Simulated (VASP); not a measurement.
TePt: equation of state with PBE

The system is TePt.

```
Pt Te
1.0
     0.00000    3.24504    3.24504
     3.24504    0.00000    3.24504
     3.24504    3.24504    0.00000
Pt Te
1 1
Direct
  0.00000 0.00000 0.00000
  0.25000 0.25000 0.25000
```

Measurements of this composition are mostly on another form, of space group No. 166.

```json
{"Program": "VASP 6.6.1", "Task": "equation of state", "Functional": "PBE", "Potentials or basis": "VASP PAW PBE potentials, release 64 (Pt, Te)", "Cutoff": "520 eV", "k mesh": "7 × 7 × 7", "Occupations": "fermi-dirac, width 0.05 eV", "Spin": "no spin polarisation"}
```

```json
{
 "Equilibrium volume": "outside the volumes run"
}
```

Energy against volume, from the lowest point:
```tsv
volume (Å³/atom)	energy (meV/atom)
32.121	0.00
32.804	39.72
33.488	81.97
34.171	126.33
34.855	172.44
35.538	219.94
36.222	268.56
```

All runs of the series together: 74 s on 1 thread of Intel(R) Xeon(R) 6975P-C (Granite Rapids) (shared host).

Spin-orbit coupling is left out, which matters for the levels of Pt, Te.
